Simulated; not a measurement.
RbCl in the CsCl-type structure (r2SCAN geometry), in the program:

```
Rb Cl
1.0
     3.93245    0.00000    0.00000
     0.00000    3.93245    0.00000
     0.00000    0.00000    3.93245
Rb Cl
1 1
Cartesian
  0.0000 0.0000 0.0000
  1.9662 1.9662 1.9662
```

G0W0@r2SCAN with 333 empty bands, a screening cutoff of 180 eV and a 4×4×4 mesh (PAW, contour deformation) gives 7.964 eV over the mesh points, from an r2SCAN gap of 5.760 eV; it sums over 341 bands with 341 plane waves in the screening and a wave cutoff of 500 eV. G0W0 values are finite-basis, finite-mesh values. Simulation only: spin-unpolarised, and no claim that this is the phase found in nature.

Question: Estimate the gap with starting point PBE, with them a wave cutoff of 420 eV.

Answer: 7.551 eV (-0.413 eV), from a Kohn-Sham gap of 4.982 eV.

Question: Another run gave a Kohn-Sham gap of 5.760 eV and a G0W0 gap of 7.941 eV, summing over 341 bands with 341 plane waves in the screening and a wave cutoff of 500 eV. What was changed?

Answer: Frequency model Godby-Needs pole. Only the quasiparticle gap differs.

Question: Estimate the gap with starting point PBE0, with them a wave cutoff of 420 eV.

Answer: 8.391 eV (+0.427 eV), from a Kohn-Sham gap of 7.049 eV.

Spin-orbit coupling is left out.

Run times: 4 timed runs behind this (inputs of 2 atoms) needed 4.9 to 17 s of wall time each, on one NVIDIA H100 GPU, with 2 threads of AMD EPYC 7R13 (Zen 3). The hosts were shared with other jobs. The program was a development build.
